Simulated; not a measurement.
Elements on the sites of an ideal bcc lattice, at a guessed lattice constant:

```xyz
16
Lattice="6.3587 0.0000 0.0000 0.0000 6.3587 0.0000 0.0000 0.0000 6.3587" Properties=species:S:1:pos:R:3 pbc="T T T"
Al    0.0000    0.0000    0.0000
Al    0.0000    3.1793    3.1793
Al    1.5897    4.7690    1.5897
Al    4.7690    4.7690    4.7690
Mo    3.1793    0.0000    0.0000
Mo    1.5897    1.5897    1.5897
Mo    3.1793    3.1793    0.0000
Mo    3.1793    0.0000    3.1793
Mo    4.7690    1.5897    1.5897
Mo    1.5897    1.5897    4.7690
Mo    4.7690    4.7690    1.5897
W     0.0000    3.1793    0.0000
W     0.0000    0.0000    3.1793
W     3.1793    3.1793    3.1793
W     4.7690    1.5897    4.7690
W     1.5897    4.7690    4.7690
```

Cell and atoms were relaxed without symmetry on coarser meshes and computed once more. Computed with DFT PBE, scalar-relativistic, plane waves, PAW.

Settings: cutoff 420 eV, Γ-centred mesh 5×5×5 on the computed 16-atom cell, Gaussian smearing of 0.10 eV; no spin polarisation.

The relaxation ran on 2×2×2 (shifted) and then 3×3×3 k points with a smearing of 0.1 eV, from sites shaken by 0.02 Å.

Question: What does the relaxation give?

Answer: A volume of 15.71 Å³/atom and no gap on the mesh. It lies 0.01 eV/atom below the elements' standard states (static lattices, no corrections for gases). The atoms leave their sites by 0.03 Å (root mean square) and 0.05 Å at most, and the cell stretches by up to 0.2 % at fixed volume.

```xyz
16
Lattice="6.3132 -0.0002 0.0055 -0.0002 6.3177 0.0000 0.0055 0.0000 6.3021" Properties=species:S:1:pos:R:3 pbc="T T T"
Al    0.0011    6.3099    0.0143
Al    0.0043    3.1596    3.1448
Al    1.5829    4.7373    1.5742
Al    4.7444    4.7365    4.7405
Mo    3.1550    0.0366    0.0088
Mo    1.6174    1.5733    1.5774
Mo    3.1598    3.1528    0.0061
Mo    3.1618    6.3093    3.1592
Mo    4.7314    1.5731    1.5880
Mo    1.5807    1.5740    4.7276
Mo    4.6925    4.7341    1.5840
W     0.0014    3.1038    0.0036
W     0.0049    0.0449    3.1557
W     3.1575    3.1123    3.1540
W     4.7003    1.5728    4.7385
W     1.6313    4.7335    4.7329
```

Spin-orbit coupling is left out, which matters for the bands of heavy elements.

Cost: 2 runs of about 10 core-minutes in all (earlier runs that led there not counted), on Intel Xeon Processor @ 2.50GHz (Skylake/Cascade Lake) (shared hosts).